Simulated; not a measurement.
Mg₂Si (antifluorite), relaxed with r2SCAN. The symmetry is Fm-3m (No. 225, cubic); a = 6.338 Å in the conventional setting, 21.22 Å³ an atom. Around Si lie 8 Mg at 2.74 Å; around Mg lie 4 Si at 2.74 Å.

The axes x, y and z are those of this cell:
```xyz
3
Lattice="0.0000 3.1690 3.1690 3.1690 0.0000 3.1690 3.1690 3.1690 0.0000" Properties=species:S:1:pos:R:3 pbc="T T T"
Si    0.0000    0.0000    0.0000
Mg    1.5845    1.5845    1.5845
Mg    4.7534    4.7534    4.7534
```

Unstrained: The r2SCAN gap is indirect, 0.445 eV (Γ to X), below the direct gap of 2.481 eV at X. With HSE06 the valence top lies at Γ and the conduction bottom at X, 0.562 eV higher; the smallest vertical gap, at Γ, is 2.538 eV. Meshes: r2SCAN 8×8×8, HSE06 6×6×6. Strains are changes of length per length, and xy shears are angles. After each strain the atoms were relaxed again with r2SCAN within the symmetry that the strain leaves, so tilts or polar shifts that break it weren't tested; points keep the names that they have in the unstrained zone. The values are computed, spin-unpolarised, and not measurements.

(1) Apply epitaxial -4.71 % in the xy plane, free normal strain +1.93 %. How far does the gap move, against the unstrained cell?

(2) One strain changed the r2SCAN stress by xx +0.11, yy +0.11, zz +0.09, xy -2.21 GPa (compression positive) and the gap by -0.301 eV (r2SCAN), -0.299 eV (HSE06). Which kind of strain was it, and roughly how large?

(3) Apply uniaxial -2.57 % along z, other directions held. How far does the gap move, against the unstrained cell?

Answers

(1) r2SCAN: the gap goes from 0.445 to 0.135 eV (-0.310 eV); so small a gap is at the limit of these settings; with r2SCAN the top three valence levels at Γ, degenerate before, become 2+1 from the top over 355 meV. HSE06: the gap goes from 0.562 to 0.255 eV (-0.307 eV). The r2SCAN energy rises by 46.0 meV an atom.

(2) Xy shear, engineering strain (angle) +4.41 %. The pattern of the stress gives the kind; the size needs the stiffness, so it is an estimate.

(3) r2SCAN: the gap goes from 0.445 to 0.259 eV (-0.186 eV); with r2SCAN the top three valence levels at Γ, degenerate before, become 1+2 from the top over 118 meV. HSE06: the gap goes from 0.562 to 0.379 eV (-0.183 eV). The r2SCAN energy rises by 5.8 meV an atom.

The meshes of the hybrids are coarse, so their gaps aren't converged to the digits shown.

The splittings at Γ are without spin-orbit coupling, which regroups them where it is of like size or larger.

Wall time of the runs with 3 atoms in the input: r2SCAN single point (4 runs), 1.3 to 6.2 s each; HSE06 single point (4 runs), 14 to 83 s each. They ran on 2 to 4 threads (processor not recorded). The times give a sense of scale, and aren't a controlled comparison. The program was a development build.
